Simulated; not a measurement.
The calculation used DFT PBE, scalar-relativistic, plane waves, PAW. Several structures of MoBr5 from a search were relaxed, and the powder pattern of one of them was computed from 10° to 70° in 2θ (λ = 1.5406 Å).

Cu Kα1 powder pattern (kinematic, no thermal factors).
2θ (°) (relative intensity): 11.60 (100), 18.75 (33), 23.31 (16), 25.03 (3), 30.09 (27), 34.06 (13), 34.47 (10), 35.29 (23), 36.10 (13), 37.26 (11), 38.41 (2), 41.69 (7), 42.72 (6), 45.42 (10), 47.67 (3), 49.85 (17), 50.76 (8), 51.37 (9), 52.86 (2), 54.59 (3), 55.73 (5), 58.52 (4), 59.88 (3), 60.14 (7), 60.68 (4), 61.23 (2), 62.55 (8), 62.81 (2), 68.97 (3)

Question: Which structure gives it?
A.

```
Mo Br
1.0
    -4.45622    4.45622    2.61790
     4.45622   -4.45622    2.61790
     4.45622    4.45622   -2.61790
Mo Br
1 5
Cartesian
  0.0000 0.0000 0.0000
  6.5555 0.7247 0.0000
  0.7247 2.3569 0.0000
  -2.0993 3.7315 2.6179
  3.7315 2.0993 2.6179
  0.0000 0.0000 2.6179
```

B.

```
Mo Br
1.0
     3.47345   -9.64075    0.00000
     3.47345    9.64075    0.00000
    -0.05423    0.00000    6.38023
Mo Br
2 10
Direct
  0.10670 0.89330 0.50000
  0.89330 0.10670 0.50000
  0.03550 0.65946 0.26120
  0.34053 0.96450 0.73880
  0.38470 0.19313 0.28353
  0.80687 0.61530 0.71647
  0.14167 0.14167 0.72246
  0.96450 0.34053 0.73880
  0.65946 0.03550 0.26120
  0.61530 0.80687 0.71647
  0.19313 0.38470 0.28353
  0.85833 0.85833 0.27754
```

C.

```
Mo Br
1.0
    -5.39143    5.39143    2.63008
     5.39143   -5.39143    2.63008
     5.39143    5.39143   -2.63008
Mo Br
1 5
Direct
  0.00000 0.00000 0.00000
  0.83848 0.83848 0.67695
  0.16152 0.16152 0.32305
  0.83848 0.16152 0.00000
  0.16152 0.83848 0.00000
  0.50000 0.50000 0.00000
```

Answer: C. Its strongest line, at 2θ = 11.60°, has d = λ/(2 sin θ) = 7.624 Å and is the (1 1 0) reflection of the conventional I4/mmm cell with a = 10.783 Å, c = 5.260 Å. The others have their strongest lines at 28.1° (I4/m); 30.0° (C2/m). In energy it lies 130 meV/atom above the lowest of those shown.

These are computed cells and needn't be stable.

Cost: 3 of the runs behind this (PBE cell relaxation; inputs of 6 to 12 atoms) needed 1.7 to 4.4 min of wall time each, on 1 to 4 threads of Intel Xeon 6975P-C (Granite Rapids). Launch command of the longest: `dft run input.yaml --threads 1 --pin off --max-ram 2560MiB --backend cpu --events-out ev --progress --plain --runs-dir out`. The hosts were shared, so the times are rough. The program was a development build.
